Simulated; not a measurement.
A calculation with the unnamed code. Plane-wave DFT: an element X is put into a periodic supercell of the crystal below and the atoms relax. X is one of the candidates, and is told by the neutral defect's formation energy over the elements (uncorrected), its moments where the run had spin, and its relaxed neighbours, eight at most.

```
cell
1.0
    -2.1330    2.1330    6.9241
     2.1330   -2.1330    6.9241
     2.1330    2.1330   -6.9241
La Si
2 4
Direct
  0.0000 0.0000 0.0000
  0.7500 0.2500 0.5000
  0.4152 0.4152 0.0000
  0.1652 0.6652 0.5000
  0.3348 0.8348 0.5000
  0.5848 0.5848 0.0000
```

| quantity | value |
| --- | --- |
| host atoms in supercell | 30 |
| functional | PBEsol |
| wave cutoff | 420 eV |
| k mesh | 3, 3, 3 |
| k shift | 0, 0, 0 mesh steps |
| gaussian smearing | 0.05 eV |
| start displacement | 0.03 angstrom |
| electrons started on | no chosen atoms |
| candidate elements | H, O, F, Cu, Zr, Ba |
| found formation energy | 3.565 eV |
| found largest move from host sites | 0.906 angstrom |

| supercell vector | supercell times a (host cell vectors) | supercell times b (host cell vectors) | supercell times c (host cell vectors) |
| --- | --- | --- | --- |
| A | 2 | 1 | 3 |
| B | -1 | 2 | 1 |
| C | -1 | -2 | -2 |

```
change element  change kind  change place a (host cell vectors)  change place b (host cell vectors)  change place c (host cell vectors)
             X        on Si                              0.4152                              0.4152                                   1
```

| found neighbour element | found neighbour distance (angstrom) |
| --- | --- |
| Si | 2.785 |
| Si | 2.848 |
| Si | 2.859 |
| La | 2.915 |
| La | 2.972 |
| La | 2.988 |

Q: Which element is X?

A: Ba.

Caveats: one random start near the defect, so other minima are possible; the supercell is small.

Wall times: PBEsol single point (30 atoms), 4 s; PBEsol cell relaxation (6 atoms), 25 s; PBEsol relaxation (30 atoms), 5.9 min. They ran on 8 threads of Arm Neoverse V2. Launch command: `dft run input.yaml --threads 8 --pin off --max-ram 14336MiB --backend cpu --events-out ev --progress --plain --runs-dir out`. This isn't a like-for-like benchmark. The machines were shared with other jobs. The program was a development build.
